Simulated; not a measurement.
**Is this MgZnO₂ structure a true minimum?**

The cell was found from a structure generator's guess, not taken from experiment.

Method: DFT PBE, scalar-relativistic, plane waves, PAW. Plane waves to 420 eV, a k mesh through Γ of 8×8×6 on the computed 4-atom cell and Gaussian smearing (0.02 eV); no spin polarisation.

The cell below (4 atoms, space group P-4m2 (No. 115)) is relaxed within its symmetry.

```xyz
4
Lattice="3.2812 0.0000 0.0000 0.0000 3.2812 0.0000 0.0000 0.0000 4.5496" Properties=species:S:1:pos:R:3 pbc="T T T"
Mg    1.6406    1.6406    2.2748
Zn    0.0000    0.0000    0.0000
O     1.6406    0.0000    1.1554
O     0.0000    1.6406    3.3943
```

For the test a repeat of it with 8 atoms (edges 3.28, 4.55, 6.56 Å) was strained at random (σ = 1.5 % a component), the atoms were moved at random (σ = 0.10 Å), and all was relaxed again on a coarse 4×4×2 mesh (in the run’s order of axes) with 0.10 eV smearing, with no symmetry imposed.

Q: Is the structure stable against such a distortion?

A: It returns, within 1 meV/atom of the unmoved cell on that mesh and with the same symmetry when read at 0.1 Å. No instability shows in this cell; modes of other wave vectors, which need another repeat, aren't tested.

Wall time of the runs, where recorded: PBE single point (8 atoms), 5.2 s; PBE cell relaxation (2 runs, 4 to 8 atoms), 34 to 90 s each. They ran on one thread of Intel Xeon at 2.7 GHz. The times give a sense of scale, and aren't a controlled comparison. The hosts were shared with other jobs. The program was a development build.
